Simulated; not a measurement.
## Two states of EuP

```
Eu P
1.0
     2.84613    2.84613    0.00000
    -2.84613    2.84613    0.00000
     0.00000    0.00000    5.69225
Eu P
2 2
Direct
  0.00000 0.00000 0.00000
  0.50000 0.50000 0.50000
  0.00000 0.00000 0.50000
  0.50000 0.50000 0.00000
```

Single point with PBE. Cutoff 420 eV, PAW datasets, 6×6×4 Γ-centred k mesh, fermi-dirac filling (width 0.0874 eV).

State A: Eu1 up, Eu2 up (collinear spin). State B: Eu1 up, Eu2 down (collinear spin).

Problem. Compare the two self-consistent states.

Solution. State A is lower by 10.5 meV an atom at zero smearing; in free energy at this smearing B lies +8.1 meV an atom from A.

```csv
state,free energy (meV/atom),largest moment in a small sphere (μB),net moment (μB/cell),gap on mesh (eV),pressure (GPa),largest force (eV/Å)
A,0.0,6.33,12.48,metal,6.1,0.00
B,8.1,6.36,0.00,metal,6.2,0.00
```

Origin: a known structure type with other elements, at an estimated volume, so it need not be a known compound. Caveats: f shells without a U or exact exchange are poorly placed.

Cost: of two timed runs behind this (inputs of 4 atoms), the shorter took 48 s of wall time and the longer 49 s, on one thread (processor not recorded). The program was a development build.
